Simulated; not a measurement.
# Energy, volume and coordination in In₅Sb

The calculation used DFT PBE, scalar-relativistic, plane waves, PAW. All cells share a 420 eV cutoff and Γ-centred k meshes spaced about 0.3 Å⁻¹ or finer (0.25 for metals, 2π included). No spin polarisation.

These are static total energies at zero pressure. Rows are sorted by volume; energies count from the lowest form computed. Coordination counts In atoms around Sb (those within 1.25 times the shortest such distance or 1.15 times the sum of covalent radii, 1.27 where that leaves under three; a plus sign parts nearer from farther groups; the shortest distance is added where it exceeds 1.18 times the sum of covalent radii; a slash parts the counts of unlike sites).

| row | form | source | atoms | coordination | V (Å³/atom) | gap on mesh (eV) | ΔE (meV/atom) |
| --- | --- | --- | --- | --- | --- | --- | --- |
| 1 | P-62m | invented | 6 | Sb 12 from 3.3 Å | 27.8 | 0 | 16 |
| 2 | P4/mmm | invented | 6 | Sb 8 from 3.4 Å | 27.8 | 0 | 0 |
| 3 | R32 | invented | 6 | Sb 12 from 3.4 Å | 28.0 | 0 | 8 |
| 4 | I4/mcm | invented | 12 | Sb 8+2 | 29.6 | 0 | 36 |
| 5 | Pmm2 | invented | 12 | Sb 4/4+2 | 31.0 | 0 | 23 |
| 6 | R-3m | invented | 6 | Sb 2+6 | 34.0 | 0 | ? |

The cell of row 6:

```cif
data_structure
_symmetry_space_group_name_H-M 'R-3m:H'
_symmetry_Int_Tables_number 166
_cell_length_a 6.5319
_cell_length_b 6.5319
_cell_length_c 16.5493
_cell_angle_alpha 90.000
_cell_angle_beta 90.000
_cell_angle_gamma 120.000
_cell_volume 611.48
loop_
_atom_site_label
_atom_site_type_symbol
_atom_site_symmetry_multiplicity
_atom_site_Wyckoff_symbol
_atom_site_fract_x
_atom_site_fract_y
_atom_site_fract_z
_atom_site_occupancy
In1 In 9 d 0.16667 0.33333 0.83333 1
In2 In 6 c 0.33333 0.66667 0.98927 1
Sb1 Sb 3 b 0.66667 0.33333 0.83333 1
```

**Question.** Estimate the missing energy, and say where the row ranks.

**Answer.** 182 meV/atom, which puts it above row 4, the highest in the table. Counting In atoms around Sb, row 6 has Sb 2+6 and the lowest form (row 2) has Sb 8 from 3.4 Å.

An observed structure of this formula, if there is one, may be missing.

These runs have no spin–orbit coupling, which can matter for Sb. Cells relaxed within their symmetry can be saddle points. Some types were kept out of the candidates beforehand, so the set may lack a known form.

At 182 meV/atom, the R-3m form lies far above the others, and it is also the most open. The three densest forms are the lowest in energy, as expected for an indium-rich metal whose delocalised s-p electrons favour compact packing over directional bonds. Volume doesn't set the whole order, however: Pmm2 is more open than I4/mcm yet lower in energy. Its fourfold Sb sites probably recover some of the covalent In–Sb bonding familiar from zinc-blende InSb, whereas the dense forms rely on many long, weak contacts.

The Sb neighbour count alone explains little, since P4/mmm and R-3m both reach eight and sit at opposite ends of the scale. In R-3m, two In atoms lie on the axis through Sb and six in its plane, an arrangement that suggests neither good tetrahedral bonding nor efficient packing of the indium.

The ranking doesn't show that any In₅Sb compound is stable against separation into indium and InSb, the phases that coexist at indium-rich compositions under ordinary conditions.

Wall time of the runs, where recorded: PBE cell relaxation (11 runs, 6 to 12 atoms), 7.1 s to 7.4 min each on one thread; PBE phonon run, 4.7 min on 3 threads. They ran on Intel Xeon 6975P-C (Granite Rapids). Launch command of the longest: `dft run input.yaml --threads 1 --pin off --max-ram 2560MiB --backend cpu --events-out ev --progress --plain --runs-dir out`. This isn't a like-for-like benchmark. The hosts were shared with other jobs. The program was a development build.
